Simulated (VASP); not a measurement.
# RbBr: excited state by fixed occupations

RbBr, molecule in box, 2 atoms in the cell. PBE, excited states by fixed occupations; PAW potentials Br, Rb_sv (PBE set).

Electron moved: highest filled to lowest empty level; Vacuum (Å): 12.

## Input

INCAR.step1:
```
SYSTEM = RbBr
PREC     = Accurate       ! precision mode
ENCUT    = 650            ! plane-wave cutoff, eV
EDIFF    = 1E-6           ! SCF threshold, eV
NELM     = 200            ! most SCF steps
ALGO     = Normal         ! electronic algorithm
ISMEAR   = 0              ! smearing method
SIGMA    = 0.01           ! smearing width, eV
LREAL    = .FALSE.        ! projectors in reciprocal space
LASPH    = .TRUE.         ! aspherical terms in the spheres
LMAXMIX  = 4              ! l up to which the mixer works
LORBIT   = 11             ! projections on sites
LWAVE    = .TRUE.         ! write WAVECAR
LCHARG   = .FALSE.        ! write CHGCAR
GGA      = PE             ! functional
ISYM     = 0            
ISPIN    = 2              ! spin polarisation
MAGMOM   = 2*0            ! initial moments
NBANDS   = 16             ! bands
NUPDOWN  = 0              ! fixed moment
```

INCAR.step2, as INCAR.step1 but for:
```
- NELM = 200
- ALGO = Normal
- ISMEAR = 0
- LWAVE = .TRUE.
- NUPDOWN = 0
+ NELM = 300
+ ALGO = Damped
+ ISMEAR = -2
+ LWAVE = .FALSE.
+ ISTART = 1
+ TIME = 0.4
+ LDIAG = .FALSE.
+ FERWE = 8*1 8*0
+ FERDO = 7*1 1*0 1*1 7*0
```

INCAR.step3, as INCAR.step2 but for:
```
- FERWE = 8*1 8*0
- FERDO = 7*1 1*0 1*1 7*0
+ FERWE = 9*1 7*0
+ FERDO = 7*1 9*0
```

KPOINTS:
```
k-points
0
Gamma
  1 1 1
```

POSCAR:
```
RbBr
1.0
   12.0000000000      0.0000000000      0.0000000000
    0.0000000000     12.3000000000      0.0000000000
    0.0000000000      0.0000000000     15.5450000000
Br Rb
1 1
Direct
    0.5000000000      0.5000000000      0.4052816800
    0.5000000000      0.5000000000      0.5947183200
```

Commands (each step's output is kept before the next begins):
```
cat potpaw_PBE.64/Br/POTCAR potpaw_PBE.64/Rb_sv/POTCAR > POTCAR
cp INCAR.step1 INCAR
mpirun -np 4 vasp_gam > vasp.out
cp WAVECAR WAVECAR.0
cp INCAR.step2 INCAR
mpirun -np 4 vasp_gam > vasp.out
cp WAVECAR.0 WAVECAR
cp INCAR.step3 INCAR
mpirun -np 4 vasp_gam > vasp.out
```

## Result

- Vertical excitation (eV): 4.29
- Triplet (eV): 4.27
- Singlet after spin purification (eV): 4.31

Limits: The excited determinant mixes singlet and triplet.

VASP 6.6.1 took 508 s on 4 cores (Intel Xeon Platinum 8259CL @ 2.50GHz (Skylake/Cascade Lake)), a shared host.
